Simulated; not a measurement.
# ThSeO (PbFCl type): the equilibrium volume, part 2 of 3

At what volume is ThSeO (PbFCl type) free of pressure?

DFT PBE, scalar-relativistic, plane waves, PAW. The steps go on from the part before.

## (4) Volume 20.145 Å³/atom, shape and atoms relaxed (PBE, 4×4×4 mesh)

Input file input.yaml:

```yaml
crystal:
  lattice:
    - [4.0149313546, 0.0, 0.0]
    - [0.0, 4.0149313546, 0.0]
    - [0.0, 0.0, 7.4984707685]
  atoms:
    - { symbol: Th, position: [0.5, 0.0, 0.1773395666] }
    - { symbol: Th, position: [0.0, 0.5, 0.8226604334] }
    - { symbol: O, position: [0.0, 0.0, 0.0] }
    - { symbol: O, position: [0.5, 0.5, 0.0] }
    - { symbol: Se, position: [0.5, 0.0, 0.6491704473] }
    - { symbol: Se, position: [0.0, 0.5, 0.3508295527] }
basis:
  ecutwfc: 420
  ecutrho_ratio: 4
kpoints:
  mp_grid: { grid: [4, 4, 4] }
hamiltonian:
  xc: pbe
scf:
  occupations: { method: gaussian, width: 0.05 }
output:
  forces: true
  stress: true
  eigenvalues: true
relax:
  f_tol: 0.04
  max_steps: 40
  cell: { stress_tol: 0.4, fix: [volume] }
```

Command:

```bash
$ dft run input.yaml --threads 8 --pin off --max-ram 12288MiB --backend cpu --events-out ev --progress --plain --runs-dir out
```

Output:

```text
Warning: RAYON_NUM_THREADS=8 ignored (pool sized by the plan → 8); use --threads N
Engine: dft, aarch64-unknown-linux-gnu
Pseudopotentials: kind: paw
Pseudopotential: Th, paw, valence charge 12, recommended cutoff 420 eV (normal), Th.paw
Pseudopotential: O, paw, valence charge 6, recommended cutoff 420 eV (normal), O.paw
Pseudopotential: Se, paw, valence charge 16, recommended cutoff 420 eV (normal), Se.paw
Functional definition: PBE
  parameter kappa = 0.804
  parameter beta = 0.06672455060314922
  exchange = pbe_x(kappa = kappa, mu = beta*pi^2/3)
  correlation = pbe_c(beta = beta)
Crystal: 6 atoms, lattice volume = 120.873 Å³
Basis set: ecut = 420 eV, 2385 PW (Γ), exchange–correlation on 54×54×108 points (8 copies of the dense FFT grid, shifted against one another)
Bands: 41, of which v1, the nominal top of the filled ones, is band 34 counted from 1 (33 counted from 0)
Symmetry: 16 space group operations
Space group: P4/nmm (ITA 129), of the structure as read, at distance tolerance 4.9e-5 Å
k-points: 18 of 64
Non-local potential: Th, projectors of the file, l = 0: 3, l = 1: 2, l = 2: 2, l = 3: 3
Non-local potential: O, projectors of the file, l = 0: 2, l = 1: 2, l = 2: 1
Non-local potential: Se, projectors of the file, l = 0: 2, l = 1: 2, l = 2: 3, l = 3: 1
PAW form: soft (Blöchl's): semilocal exchange-correlation on the pseudo side does not see the compensation charge
PAW one-centre angular grid: Th, 590 points (default); XC on 64 Gauss nodes
PAW one-centre angular grid: O, 110 points (default); XC on 64 Gauss nodes
PAW one-centre angular grid: Se, 590 points (default); XC on 64 Gauss nodes
Initial density: superposition of atomic densities (neutral atoms: chi_scale 0, normalization atom), corrected by the library's trained network
Initial wavefunctions: pseudopotential atomic-orbital guess
Functional: x = pbe(κ = 0.804, μ = 0.2195149727645171), c = pbe(β = 0.06672455060314922)
SCF iter   1: F=—  HF=-38552.730829 eV  |F-HF|=—  |Δ(HF+E_count)|=         —  Δρ=4.48e-3  dr2=1.35e-2  ethr=1.77e-3  ⟨swp⟩=5.2  Hψ=2780  notcnv=0
preconditioner: auto → Resta (q_TF=auto, 2.479 Å⁻¹)  ε∞=4.7  [insulator: Δε(μ)=0.984 eV  Ē_g=11.706 eV  σ=0.050 eV  W_gap=1.00  n_scr=36 (ndim 8)  ℏωp=22.4 eV  f_vac=0.000  D(μ)=0.00/eV (n_scr^D=0)  ε∞_Penn≈4.7]
SCF iter   2: F=—  HF=-38552.736406 eV  |F-HF|=—  |Δ(HF+E_count)|=   5.58e-3  Δρ=2.49e-3  dr2=3.06e-3  ethr=1.98e-5  ⟨swp⟩=2.8  Hψ=1462  notcnv=0  defer=8
SCF iter   3: F=—  HF=-38552.739677 eV  |F-HF|=—  |Δ(HF+E_count)|=   3.27e-3  Δρ=5.13e-4  dr2=1.89e-4  ethr=4.50e-6  ⟨swp⟩=2.0  Hψ=1104  notcnv=0  defer=8
SCF iter   4: F=—  HF=-38552.739684 eV  |F-HF|=—  |Δ(HF+E_count)|=   6.69e-6  Δρ=2.14e-4  dr2=4.23e-5  ethr=2.78e-7  ⟨swp⟩=2.0  Hψ=1314  notcnv=0  defer=8
SCF iter   5: F=—  HF=-38552.739661 eV  |F-HF|=—  |Δ(HF+E_count)|=   2.22e-5  Δρ=5.54e-5  dr2=2.89e-6  ethr=6.22e-8  ⟨swp⟩=2.0  Hψ=1003  notcnv=0  defer=11
SCF iter   6: F=—  HF=-38552.739662 eV  |F-HF|=—  |Δ(HF+E_count)|=   1.02e-6  Δρ=2.51e-5  dr2=7.60e-7  ethr=4.25e-9  ⟨swp⟩=2.0  Hψ=1314  notcnv=0  defer=11
SCF iter   7: F=-38552.739663 eV  HF=-38552.739663 eV  |F-HF|=4.78e-8  |Δ(HF+E_count)|=   2.42e-7  Δρ=8.38e-6  dr2=7.30e-8  ethr=1.47e-10  ⟨swp⟩=9.3  Hψ=3668  notcnv=0
SCF 1 converged in 7 iterations: F = -38552.739663 eV  dr2 = 7.30e-8
relax step   1: F+E_penalty+E_count = -38552.73966262 eV  Δ(F+E_penalty+E_count) = +0.000e0 eV  max|allowed force component| = 4.477e-1 eV/Å  Δτ_max = 0.0000 Å  P = -1.384 GPa  Ω = 120.873 Å³  fix = [volume]  reactions: volume -1.384 GPa  (7 SCF iters, dr2 threshold 1.00e-7 eV, accepted)
[... 12 lines left out ...]
relax step   2: F+E_penalty+E_count = -38552.75427398 eV  Δ(F+E_penalty+E_count) = -1.461e-2 eV  max|allowed force component| = 6.559e-1 eV/Å  Δτ_max = 0.0740 Å  P = -4.247 GPa  Ω = 120.873 Å³  energy of the carried Pulay correction = -7.562e-17 eV  fix = [volume]  reactions: volume -4.247 GPa  (6 SCF iters, dr2 threshold 6.00e-7 eV, accepted)
[... 10 lines left out ...]
relax step   3: F+E_penalty+E_count = -38552.77416772 eV  Δ(F+E_penalty+E_count) = -1.989e-2 eV  max|allowed force component| = 2.894e-1 eV/Å  Δτ_max = 0.0616 Å  P = -4.590 GPa  Ω = 120.873 Å³  energy of the carried Pulay correction = +1.512e-16 eV  fix = [volume]  reactions: volume -4.590 GPa  (6 SCF iters, dr2 threshold 6.00e-7 eV, accepted)
[... 9 lines left out ...]
relax step   4: F+E_penalty+E_count = -38552.78636501 eV  Δ(F+E_penalty+E_count) = -1.220e-2 eV  max|allowed force component| = 6.673e-2 eV/Å  Δτ_max = 0.0536 Å  P = -3.953 GPa  Ω = 120.873 Å³  energy of the carried Pulay correction = +1.008e-16 eV  fix = [volume]  reactions: volume -3.953 GPa  (6 SCF iters, dr2 threshold 6.00e-7 eV, accepted)
[... 9 lines left out ...]
relax step   5: F+E_penalty+E_count = -38552.78687031 eV  Δ(F+E_penalty+E_count) = -5.053e-4 eV  max|allowed force component| = 8.243e-3 eV/Å  Δτ_max = 0.0060 Å  P = -4.174 GPa  Ω = 120.873 Å³  energy of the carried Pulay correction = +1.008e-16 eV  fix = [volume]  reactions: volume -4.174 GPa  (6 SCF iters, dr2 threshold 2.78e-7 eV, accepted)
[... 9 lines left out ...]
relax step   6: F+E_penalty+E_count = -38552.78793284 eV  Δ(F+E_penalty+E_count) = -1.063e-3 eV  max|allowed force component| = 7.540e-3 eV/Å  Δτ_max = 0.0000 Å  P = -4.162 GPa  Ω = 120.873 Å³  fix = [volume]  reactions: volume -4.162 GPa  stress off target by 7.37e-2 GPa on what of the cell is left free  SCF on the basis re-selected at this cell (its energy is not comparable with the rows above)  (4 SCF iters)
basis re-selected at this cell: Δ(F+E_penalty+E_count) = -1.063e-3 eV, ΔP = +0.012 GPa vs the last step (what re-selecting the basis moved, of the pressure what is left beyond the Pulay correction that the steps carried, after the strain that the cell walked since its last selection, with what the two solves' SCF thresholds leave and, on support functions, any second-order correction that the steps lacked; it is no measure of the basis error at this ecutwfc). The dense FFT grid was sized anew with the basis: this SCF ran on 30×30×50 points, the steps before it on 27×27×54, so part of this shift can come from that change (see relax.cell in the input reference). This SCF's stress stands 7.37e-2 GPa from its target on what of the cell is left free (relax.cell.stress_tol is 4.00e-1 GPa) and its largest allowed force component is 7.54e-3 eV/Å (relax.f_tol is 4.00e-2 eV/Å): within both
SCF converged after 4 iterations
Free energy (F): -38552.787933 eV
Harris-Foulkes:  -38552.787933 eV  (|F-HF|=4.84e-9)
Internal energy: -38552.787933 eV  (E = F + TS)
E sigma→0 (E₀):  -38552.787933 eV
Fermi energy:    12.809746 eV
--- Per-component energies (eV) ---
  E_band       = -642.613162
  E_kinetic    = 1039.603958
  E_local      = -5892.684020  (includes V_loc(G=0)·N_el)
  E_nonlocal   = -780.652226
  E_hartree    = 2729.498395
  E_xc         = -1136.329457
  E_vxc        = -742.934707  (∫ρ·V_xc dr)
  E_paw        = -28234.735558  (= ΣΔE_a)
  E_vpaw       = 275.053598  (= ΣTr[D̂ρ^β])
  E_aug_tail   = 0.003623  (compensation charges beyond the density's cutoff)
  E_ewald      = -6277.492647
  E_smearing   = -0.000000  (= −TS)
  E_closure    = -0.000000  (closes the sum)
  Σ components = -38552.787933   (vs F -38552.787933, Δ=0.00e0)
--- Forces (eV/Å), atoms counted from 1 ---
  atom   1  Th    -0.00000000     0.00000000    -0.00754042
  atom   2  Th     0.00000000     0.00000000     0.00754042
  atom   3  O     -0.00000000     0.00000000    -0.00000000
  atom   4  O      0.00000000     0.00000000     0.00000000
  atom   5  Se     0.00000000     0.00000000    -0.00406706
  atom   6  Se    -0.00000000     0.00000000     0.00406706
  max |Σ_I F_I| component: 8.67e-19 eV/Å
--- Stress (GPa, compression-positive) ---
       -4.125097       0.000000      -0.000000
        0.000000      -4.125097       0.000000
       -0.000000       0.000000      -4.235600
  P = ⅓ Tr σ = -4.1619 GPa (-41.619 kbar)
--- Band table (eV; the first three rows and the last of 18) ---
  k-point 0: bands = ["-34.0338", "-34.0328", "-34.0297", "-34.0292", "-34.0204", "-34.0204", "-34.0195", "-34.0195", "-34.0175", "-34.0169", "-26.8379", "-26.7679", "-7.7416", "-5.9366", "-4.8489", "-4.8489", "-4.5825", "-4.4897", "-4.4897", "-3.2462", "0.3398", "0.8719", "7.2053", "7.3486", "7.4289", "7.4289", "8.7701", "8.7701", "9.3596", "10.6215", "10.6215", "12.1644", "12.3413", "12.3413", "13.2764", "14.2024", "14.6822", "14.9933", "14.9933", "15.0033", "15.1708"]
[... 3 lines left out ...]
--- Relaxed structure (5 steps of the walk, 5 accepted, 1 SCFs on fresh bases) ---
  F+E_penalty+E_count = -38552.78793284 eV   max|allowed force component| = 7.540e-3 eV/Å   (the final SCF, on the basis selected at the relaxed cell)
  cell:  # Å, volume = 120.8729 Å³
    - [4.072453501297728, -7.819499636834101e-34, 0.0]
    - [-7.819499636834101e-34, 4.072453501297728, 0.0]
    - [0.0, 0.0, 7.288139602222229]
  atoms:
    - { symbol: Th, position: [0.49999999999999994, 1.0618179496637668e-36, 0.18387876942003326] }
    - { symbol: Th, position: [-1.6020959064044564e-35, 0.49999999999999994, 0.8161212305799668] }
    - { symbol: O, position: [2.876277446000982e-35, -4.559571195615021e-36, -1.9278636154990278e-20] }
    - { symbol: O, position: [0.49999999999999994, 0.49999999999999994, -1.927863615498889e-20] }
    - { symbol: Se, position: [0.49999999999999994, 2.935614331423376e-36, 0.6399765548833738] }
    - { symbol: Se, position: [-1.8082135083980114e-35, 0.49999999999999994, 0.3600234451166261] }
```

Wall time 7.4 s (8 threads of Arm Neoverse V1, shared host); peak memory 0.65 GiB.

Relaxation path:

| step | energy from step 1 (meV/atom) | largest force component (eV/Å) | pressure (GPa) | volume (Å³/atom) |
| --- | --- | --- | --- | --- |
| 1 | 0.0 | 0.448 | -1.38 | 20.145 |
| 2 | -2.4 | 0.656 | -4.25 | 20.145 |
| 3 | -5.8 | 0.289 | -4.59 | 20.145 |
| 4 | -7.8 | 0.067 | -3.95 | 20.145 |
| 5 | -7.9 | 0.008 | -4.17 | 20.145 |
| 6 | -8.0 | 0.008 | -4.16 | 20.145 |

Step 1 is the start. Step 6 repeats the geometry before it on a plane-wave basis chosen anew for the final cell, which shifts the energy by -0.2 meV/atom.

Read off: volume 20.145 Å³/atom, pressure -4.16 GPa, mesh gap 0.94 eV.

## (5) Stepping to 19.138 Å³/atom, shape and atoms relaxed (PBE, 4×4×4 mesh)

Input file input.yaml:

```yaml
crystal:
  lattice:
    - [4.0034155285, 0.0, 0.0]
    - [0.0, 4.0034155285, 0.0]
    - [0.0, 0.0, 7.1645879439]
  atoms:
    - { symbol: Th, position: [0.5, 0.0, 0.1838787694] }
    - { symbol: Th, position: [0.0, 0.5, 0.8161212306] }
    - { symbol: O, position: [0.0, 0.0, 0.0] }
    - { symbol: O, position: [0.5, 0.5, 0.0] }
    - { symbol: Se, position: [0.5, 0.0, 0.6399765549] }
    - { symbol: Se, position: [0.0, 0.5, 0.3600234451] }
basis:
  ecutwfc: 420
  ecutrho_ratio: 4
kpoints:
  mp_grid: { grid: [4, 4, 4] }
hamiltonian:
  xc: pbe
scf:
  occupations: { method: gaussian, width: 0.05 }
output:
  forces: true
  stress: true
  eigenvalues: true
relax:
  f_tol: 0.04
  max_steps: 40
  cell: { stress_tol: 0.4, fix: [volume] }
```

Command:

```bash
$ dft run input.yaml --threads 8 --pin off --max-ram 12288MiB --backend cpu --events-out ev --progress --plain --runs-dir out
```

Output:

```text
Warning: RAYON_NUM_THREADS=8 ignored (pool sized by the plan → 8); use --threads N
[... 10 set-up lines as earlier in the session ...]
Crystal: 6 atoms, lattice volume = 114.829 Å³
Basis set: ecut = 420 eV, 2215 PW (Γ), exchange–correlation on 54×54×96 points (8 copies of the dense FFT grid, shifted against one another)
Bands: 41, of which v1, the nominal top of the filled ones, is band 34 counted from 1 (33 counted from 0)
[... 2 set-up lines as earlier in the session ...]
k-points: 18 of 64
[... 10 set-up lines as earlier in the session ...]
SCF iter   1: F=—  HF=-38552.816530 eV  |F-HF|=—  |Δ(HF+E_count)|=         —  Δρ=4.49e-3  dr2=7.11e-3  ethr=1.77e-3  ⟨swp⟩=5.3  Hψ=2815  notcnv=0
preconditioner: auto → Resta (q_TF=auto, 2.500 Å⁻¹)  ε∞=4.8  [insulator: Δε(μ)=0.820 eV  Ē_g=11.841 eV  σ=0.050 eV  W_gap=1.00  n_scr=36 (ndim 8)  ℏωp=23.0 eV  f_vac=0.000  D(μ)=0.00/eV (n_scr^D=0)  ε∞_Penn≈4.8]
SCF iter   2: F=—  HF=-38552.823572 eV  |F-HF|=—  |Δ(HF+E_count)|=   7.04e-3  Δρ=2.54e-3  dr2=2.16e-3  ethr=1.05e-5  ⟨swp⟩=2.2  Hψ=1337  notcnv=0  defer=2
SCF iter   3: F=—  HF=-38552.827260 eV  |F-HF|=—  |Δ(HF+E_count)|=   3.69e-3  Δρ=2.62e-4  dr2=8.28e-5  ethr=3.18e-6  ⟨swp⟩=2.0  Hψ=1323  notcnv=0  defer=2
SCF iter   4: F=—  HF=-38552.827175 eV  |F-HF|=—  |Δ(HF+E_count)|=   8.42e-5  Δρ=1.44e-4  dr2=1.42e-5  ethr=1.22e-7  ⟨swp⟩=2.0  Hψ=1323  notcnv=0  defer=2
SCF iter   5: F=—  HF=-38552.827180 eV  |F-HF|=—  |Δ(HF+E_count)|=   4.70e-6  Δρ=3.61e-5  dr2=1.53e-6  ethr=2.08e-8  ⟨swp⟩=2.0  Hψ=1323  notcnv=0  defer=2
SCF iter   6: F=—  HF=-38552.827180 eV  |F-HF|=—  |Δ(HF+E_count)|=   6.20e-7  Δρ=2.85e-5  dr2=7.94e-7  ethr=2.26e-9  ⟨swp⟩=2.0  Hψ=1324  notcnv=0  defer=2
SCF iter   7: F=-38552.827179 eV  HF=-38552.827179 eV  |F-HF|=1.79e-8  |Δ(HF+E_count)|=   1.72e-7  Δρ=9.28e-6  dr2=8.76e-8  ethr=1.47e-10  ⟨swp⟩=9.3  Hψ=3695  notcnv=0
SCF 1 converged in 7 iterations: F = -38552.827179 eV  dr2 = 8.76e-8
relax step   1: F+E_penalty+E_count = -38552.82717933 eV  Δ(F+E_penalty+E_count) = +0.000e0 eV  max|allowed force component| = 5.086e-1 eV/Å  Δτ_max = 0.0000 Å  P = +2.383 GPa  Ω = 114.829 Å³  fix = [volume]  reactions: volume +2.383 GPa  (7 SCF iters, dr2 threshold 1.00e-7 eV, accepted)
[... 12 lines left out ...]
relax step   2: F+E_penalty+E_count = -38552.80956997 eV  Δ(F+E_penalty+E_count) = +1.761e-2 eV  max|allowed force component| = 9.578e-1 eV/Å  Δτ_max = 0.0762 Å  P = +0.001 GPa  Ω = 114.829 Å³  energy of the carried Pulay correction = +5.105e-17 eV  fix = [volume]  (6 SCF iters, dr2 threshold 6.00e-7 eV, rejected (line search))
[... 12 lines left out ...]
relax step   3: F+E_penalty+E_count = -38552.85336058 eV  Δ(F+E_penalty+E_count) = -2.618e-2 eV  max|allowed force component| = 6.389e-2 eV/Å  Δτ_max = 0.0261 Å  P = +1.267 GPa  Ω = 114.829 Å³  energy of the carried Pulay correction = -2.553e-17 eV  fix = [volume]  reactions: volume +1.267 GPa  (9 SCF iters, accepted)
[... 9 lines left out ...]
relax step   4: F+E_penalty+E_count = -38552.85437939 eV  Δ(F+E_penalty+E_count) = -1.019e-3 eV  max|allowed force component| = 4.358e-3 eV/Å  Δτ_max = 0.0044 Å  P = +1.047 GPa  Ω = 114.829 Å³  energy of the carried Pulay correction = +5.105e-17 eV  fix = [volume]  reactions: volume +1.047 GPa  (6 SCF iters, dr2 threshold 2.55e-7 eV, accepted)
[... 8 lines left out ...]
relax step   5: F+E_penalty+E_count = -38552.85472448 eV  Δ(F+E_penalty+E_count) = -3.451e-4 eV  max|allowed force component| = 4.104e-3 eV/Å  Δτ_max = 0.0000 Å  P = +1.046 GPa  Ω = 114.829 Å³  fix = [volume]  reactions: volume +1.046 GPa  stress off target by 5.03e-2 GPa on what of the cell is left free  SCF on the basis re-selected at this cell (its energy is not comparable with the rows above)  (4 SCF iters)
basis re-selected at this cell: Δ(F+E_penalty+E_count) = -3.451e-4 eV, ΔP = -0.001 GPa vs the last step (what re-selecting the basis moved, of the pressure what is left beyond the Pulay correction that the steps carried, after the strain that the cell walked since its last selection, with what the two solves' SCF thresholds leave and, on support functions, any second-order correction that the steps lacked; it is no measure of the basis error at this ecutwfc). This SCF's stress stands 5.03e-2 GPa from its target on what of the cell is left free (relax.cell.stress_tol is 4.00e-1 GPa) and its largest allowed force component is 4.10e-3 eV/Å (relax.f_tol is 4.00e-2 eV/Å): within both
SCF converged after 4 iterations
Free energy (F): -38552.854724 eV
Harris-Foulkes:  -38552.854724 eV  (|F-HF|=8.73e-10)
Internal energy: -38552.854724 eV  (E = F + TS)
E sigma→0 (E₀):  -38552.854724 eV
Fermi energy:    13.652294 eV
--- Per-component energies (eV) ---
  E_band       = -586.327491
  E_kinetic    = 1046.174827
  E_local      = -5719.906897  (includes V_loc(G=0)·N_el)
  E_nonlocal   = -780.538010
  E_hartree    = 2669.331386
  E_xc         = -1138.845245
  E_vxc        = -746.317804  (∫ρ·V_xc dr)
  E_paw        = -28234.623072  (= ΣΔE_a)
  E_vpaw       = 275.593472  (= ΣTr[D̂ρ^β])
  E_aug_tail   = 0.003676  (compensation charges beyond the density's cutoff)
  E_ewald      = -6394.451389
  E_smearing   = -0.000000  (= −TS)
  E_closure    = -0.000000  (closes the sum)
  Σ components = -38552.854724   (vs F -38552.854724, Δ=0.00e0)
--- Forces (eV/Å), atoms counted from 1 ---
  atom   1  Th     0.00000000     0.00000000    -0.00410450
  atom   2  Th     0.00000000     0.00000000     0.00410450
  atom   3  O      0.00000000     0.00000000     0.00000000
  atom   4  O      0.00000000     0.00000000     0.00000000
  atom   5  Se     0.00000000     0.00000000     0.00270946
  atom   6  Se     0.00000000     0.00000000    -0.00270946
  max |Σ_I F_I| component: 8.67e-19 eV/Å
--- Stress (GPa, compression-positive) ---
        1.020889      -0.000000       0.000000
       -0.000000       1.020889       0.000000
        0.000000       0.000000       1.096319
  P = ⅓ Tr σ = 1.0460 GPa (10.460 kbar)
--- Band table (eV; the first three rows and the last of 18) ---
  k-point 0: bands = ["-33.2373", "-33.2358", "-33.2325", "-33.2318", "-33.2225", "-33.2225", "-33.2213", "-33.2213", "-33.2197", "-33.2189", "-25.7929", "-25.7104", "-6.9979", "-5.1650", "-3.8822", "-3.8822", "-3.5618", "-3.4755", "-3.4755", "-2.3383", "1.1168", "1.6085", "7.9817", "8.0869", "8.2114", "8.2114", "9.5636", "9.5636", "10.0289", "11.2663", "11.2663", "12.9827", "13.2726", "13.2726", "14.0298", "15.1588", "15.6799", "15.9819", "15.9819", "16.0372", "16.2050"]
[... 3 lines left out ...]
--- Relaxed structure (4 steps of the walk, 3 accepted, 1 SCFs on fresh bases) ---
  F+E_penalty+E_count = -38552.85472448 eV   max|allowed force component| = 4.104e-3 eV/Å   (the final SCF, on the basis selected at the relaxed cell)
  cell:  # Å, volume = 114.8293 Å³
    - [4.032177785582118, -4.758918028011762e-34, 0.0]
    - [-4.758918028011762e-34, 4.032177785582118, 0.0]
    - [0.0, 0.0, 7.062739878233003]
  atoms:
    - { symbol: Th, position: [0.5, 0.0, 0.1881263152315633] }
    - { symbol: Th, position: [2.8187795365128935e-37, 0.5, 0.8118736847684367] }
    - { symbol: O, position: [-9.395931788376486e-38, 0.0, -8.070822260633339e-20] }
    - { symbol: O, position: [0.5, 0.5, -8.070822260633395e-20] }
    - { symbol: Se, position: [0.5, 0.0, 0.6359042312888818] }
    - { symbol: Se, position: [-9.395931788377024e-38, 0.5, 0.36409576871111815] }
```

Run time: 5.7 s. Hardware: 8 threads of Arm Neoverse V1, shared host; peak memory 0.63 GiB.

The steps of the relaxation:

| step | energy from step 1 (meV/atom) | largest force component (eV/Å) | pressure (GPa) | volume (Å³/atom) |
| --- | --- | --- | --- | --- |
| 1 | 0.0 | 0.509 | 2.38 | 19.138 |
| 2 | 2.9 | 0.958 | 0.00 | 19.138 |
| 3 | -4.4 | 0.064 | 1.27 | 19.138 |
| 4 | -4.5 | 0.004 | 1.05 | 19.138 |
| 5 | -4.6 | 0.004 | 1.05 | 19.138 |

Step 1 is the start. Step 2 was tried and not accepted. Step 5 repeats the geometry before it on a plane-wave basis chosen anew for the final cell, which shifts the energy by -0.1 meV/atom.

In short: volume 19.138 Å³/atom, pressure 1.05 GPa, gap on the mesh 0.76 eV.

## (6) Volume 19.319 Å³/atom, shape and atoms relaxed (PBE, 4×4×4 mesh)

Input file input.yaml:

```yaml
crystal:
  lattice:
    - [4.0448259345, 0.0, 0.0]
    - [0.0, 4.0448259345, 0.0]
    - [0.0, 0.0, 7.0848943045]
  atoms:
    - { symbol: Th, position: [0.5, 0.0, 0.1881263152] }
    - { symbol: Th, position: [0.0, 0.5, 0.8118736848] }
    - { symbol: O, position: [0.0, 0.0, 0.0] }
    - { symbol: O, position: [0.5, 0.5, 0.0] }
    - { symbol: Se, position: [0.5, 0.0, 0.6359042313] }
    - { symbol: Se, position: [0.0, 0.5, 0.3640957687] }
basis:
  ecutwfc: 420
  ecutrho_ratio: 4
kpoints:
  mp_grid: { grid: [4, 4, 4] }
hamiltonian:
  xc: pbe
scf:
  occupations: { method: gaussian, width: 0.05 }
output:
  forces: true
  stress: true
  eigenvalues: true
relax:
  f_tol: 0.01
  max_steps: 40
  cell: { stress_tol: 0.1, fix: [volume] }
```

Command:

```bash
$ dft run input.yaml --threads 8 --pin off --max-ram 12288MiB --backend cpu --events-out ev --progress --plain --runs-dir out
```

Output (excerpt; [...] marks lines left out):

```text
Warning: RAYON_NUM_THREADS=8 ignored (pool sized by the plan → 8); use --threads N
[...]
[... 5 set-up lines as earlier in the session ...]
[...]
Crystal: 6 atoms, lattice volume = 115.913 Å³
[...]
    - [0.0, 0.0, 7.100697454670172]
  atoms:
    - { symbol: Th, position: [0.5, -2.324934362778927e-38, 0.18739942546889815] }
    - { symbol: Th, position: [-3.7198949804462298e-37, 0.5, 0.8126005745311018] }
    - { symbol: O, position: [-6.5098162157809e-37, 1.1624671813894466e-37, -2.1746886958231387e-34] }
    - { symbol: O, position: [0.5, 0.5, 8.698754783292555e-34] }
    - { symbol: Se, position: [0.5, -2.324934362778927e-38, 0.6362473731753039] }
    - { symbol: Se, position: [1.3019632431561804e-36, 0.5, 0.3637526268246962] }
```

Run time: 5.5 s. Hardware: 8 threads of Arm Neoverse V1, shared host; peak memory 0.63 GiB.

Step by step:

```csv
step,energy from step 1 (meV/atom),largest force component (eV/Å),pressure (GPa),volume (Å³/atom)
1,0.0,0.086,-0.22,19.319
2,0.2,0.181,0.18,19.319
3,-0.1,0.013,-0.06,19.319
4,-0.1,0.009,-0.05,19.319
5,-0.1,0.009,-0.05,19.319
```

Step 1 is the start. Step 2 was tried and not accepted. Step 5 repeats the geometry before it on a plane-wave basis chosen anew for the final cell, which leaves the energy as it was.

Result: volume 19.319 Å³/atom, pressure -0.05 GPa, gap on the mesh 0.79 eV.

(Continued in part 3 of 3.)
